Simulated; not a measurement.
**Equation of state of rhodium, fcc**

Theory: DFT, PBE, plane waves (420 eV) with PAW, scalar-relativistic.

The cell is scaled uniformly from the relaxed one, with fractional coordinates and shape fixed. Energies are extrapolated to zero smearing, pressures are those at the given smearing. Magnetic state: spin not included.

| V (Å³/atom) | E − E₀ (meV/atom) | P (GPa) |
| --- | --- | --- |
| 12.381 | 204.2 | 45.20 |
| 12.943 | 81.5 | 26.31 |
| 13.506 | 17.7 | 11.53 |
| 14.069 | 0.0 | -0.02 |
| 14.632 | 18.3 | -9.03 |
| 15.194 | 64.6 | -16.02 |
| 15.757 | 132.6 | -21.41 |

Problem. Fit a third-order Birch-Murnaghan equation.

Solution. V₀ = 14.04 Å³/atom, B₀ = 257 GPa, B₀′ = 5.2.

Cost: 7 timed runs behind this (PBE equation of state) took 4 to 6.2 s of wall time each (median 4.9 s), on one thread (processor not recorded). The program was a development build.
